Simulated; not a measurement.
**Hf3Si2: from a trial structure to a relaxed crystal**

Computed with DFT PBE, scalar-relativistic, plane waves, PAW. Cutoff 420 eV, Γ-centred k mesh, Gaussian smearing, no spin polarisation in the final step.

The start puts Hf3Si2 on the A-type sesquioxide structure type (P-3m1, No. 164), with Si in place of La, Hf in place of O, at a guessed volume.

```yaml
crystal:
  lattice:
    - [4.03598, 0.00000, 0.00000]
    - [-2.01799, 3.49526, 0.00000]
    - [0.00000, 0.00000, 6.27932]
  atoms:
    - { symbol: Hf, position: [0.00000, 0.00000, 0.00000] }
    - { symbol: Hf, position: [0.33333, 0.66667, 0.64500] }
    - { symbol: Hf, position: [0.66667, 0.33333, 0.35500] }
    - { symbol: Si, position: [0.33333, 0.66667, 0.24500] }
    - { symbol: Si, position: [0.66667, 0.33333, 0.75500] }
```

Cell and atoms relax at zero pressure; the relaxation can't lower the symmetry of the start. After a coarse first stage the cell is made exact in the group found at 0.06 Å.

The zero of energy is the elements' standard structures at the same level; no fitted shifts are applied.

Task: What does it relax into?

Result: It keeps P-3m1 (No. 164). The result has the A-type sesquioxide structure. Conventional cell: a = 4.025 Å, c = 7.199 Å. Hf on Wyckoff site a (1 atom of the primitive cell) has 6 Si at 2.72 Å; around Hf on Wyckoff site d (2 atoms of the primitive cell) lie 3 Si at 2.60 Å; Si is coordinated by 6 Hf at 2.60–2.72 Å.

```cif
data_structure
_symmetry_space_group_name_H-M 'P-3m1'
_symmetry_Int_Tables_number 164
_cell_length_a 4.0253
_cell_length_b 4.0253
_cell_length_c 7.1992
_cell_angle_alpha 90.000
_cell_angle_beta 90.000
_cell_angle_gamma 120.000
_cell_volume 101.02
loop_
_atom_site_label
_atom_site_type_symbol
_atom_site_symmetry_multiplicity
_atom_site_Wyckoff_symbol
_atom_site_fract_x
_atom_site_fract_y
_atom_site_fract_z
_atom_site_occupancy
Hf1 Hf 1 a 0.00000 0.00000 0.00000 1
Hf2 Hf 2 d 0.33333 0.66667 0.64016 1
Si1 Si 2 d 0.33333 0.66667 0.19698 1
```

Task: What are its volume, energy, density and gap?

Result: The volume per atom is 20.20 Å³. The density is 9.73 g/cm³ and the energy over the elements is -0.38 eV/atom. The gap on the 12×12×6 mesh is 0 eV (a metal).

The final run used a 12×12×6 mesh on its 5-atom cell and 0.10 eV smearing. The k mesh leaves about 4 meV/atom of noise in metals. Spin–orbit coupling is left out. A structure relaxed within its symmetry needn't be a true minimum.

Cost: 3 runs of about 4.9 core-minutes in all, on Arm Neoverse V2 (shared hosts).